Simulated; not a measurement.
What a trial cell of Si₃B₂C₂ relaxes into

Method: DFT PBE, scalar-relativistic, plane waves, PAW. Cutoff 420 eV, Gaussian smearing, Γ-centred meshes. Cell and atoms relax first on a coarse mesh, the cell is then made exact in the group found at 0.06 to 0.08 Å, and last on a converged mesh; the steps can't lower the symmetry of their start. No spin polarisation.

The guess for Si₃B₂C₂ was proposed by analogy with related compounds (I-4m2, No. 119). Its size is a guess.

```cif
data_structure
_symmetry_space_group_name_H-M 'I-4m2'
_symmetry_Int_Tables_number 119
_cell_length_a 3.2000
_cell_length_b 3.2000
_cell_length_c 32.3000
_cell_angle_alpha 90.000
_cell_angle_beta 90.000
_cell_angle_gamma 90.000
_cell_volume 330.75
loop_
_atom_site_label
_atom_site_type_symbol
_atom_site_symmetry_multiplicity
_atom_site_Wyckoff_symbol
_atom_site_fract_x
_atom_site_fract_y
_atom_site_fract_z
_atom_site_occupancy
Si1 Si 4 e 0.00000 0.00000 0.14290 1
Si2 Si 2 d 0.50000 0.00000 0.25000 1
Si3 Si 4 e 0.00000 0.00000 0.42860 1
Si4 Si 2 a 0.00000 0.00000 0.00000 1
B1 B 4 f 0.00000 0.50000 0.17860 1
B2 B 4 e 0.50000 0.50000 0.21430 1
C1 C 4 f 0.50000 0.00000 0.39290 1
C2 C 4 f 0.00000 0.50000 0.03570 1
```

The zero of energy is the elements' standard structures at the same level; no fitted shifts are applied.

Problem. Describe the relaxed structure.

Solution. The symmetry stays I-4m2 (No. 119). The volume per atom shrinks by 10.7 %, from 11.8 to 10.5 Å³. The shortest distance goes from 1.97 Å (Si–B, Si–C and B–B) to 1.65 Å (B–B). Conventional cell: a = 3.127 Å, c = 30.197 Å. Around Si on a site of symmetry 2mm lie 2 C at 1.91 Å and 2 B at 2.06 Å; around Si on a site of symmetry -4m2 lie 4 B at 2.05 Å; Si on a second site of symmetry 2mm has 4 C at 1.90 Å; B on its first site has 2 B at 1.65 Å and 2 Si at 2.06 Å; around C on its first site lie 4 Si at 1.90–1.91 Å; 3 more sites not described.

```xyz
14
Lattice="-1.5634 1.5634 15.0983 1.5634 -1.5634 15.0983 1.5634 1.5634 -15.0983" Properties=species:S:1:pos:R:3 pbc="T T T"
Si    0.0000    0.0000    4.3545
Si    1.5634    0.0000    7.5491
Si    0.0000    0.0000   25.8421
Si    0.0000    0.0000   12.9221
Si    0.0000    0.0000   17.2745
Si    0.0000    0.0000    0.0000
B     0.0000    1.5634    5.6910
B     0.0000    0.0000   21.3161
B     0.0000    1.5634    9.4073
B     0.0000    0.0000    8.8805
C     1.5634    0.0000   11.8395
C     0.0000    1.5634    1.0878
C     0.0000    1.5634   14.0105
C     1.5634    0.0000    3.2588
```

Problem. Give its energy and gap.

Solution. The energy over the elements is +0.06 eV/atom and the gap on the 14×14×14 mesh of the 14-atom cell is 0 eV (a metal).

It can't be a ground state, since the elements alone are lower.

The last run used Gaussian smearing of 0.10 eV. The reference form of C is held partly by dispersion forces, which this level lacks. Symmetry constrained the relaxation, so the result can be a saddle point.

Wall-clock times with 14 atoms in the input, where recorded: PBE single point (2 runs), 45 to 49 s each on 4 threads; PBE cell relaxation (2 runs), 1.7 to 4.5 min each on 1 to 4 threads. They ran on Intel Xeon Platinum 8259CL (Skylake/Cascade Lake). Launch command of the longest: `dft run input.yaml --threads 1 --pin off --max-ram 2560MiB --backend cpu --events-out ev --progress --plain --runs-dir out`. Each time covers all that its run computed. The hosts were shared, so the times are rough. The program was a development build.
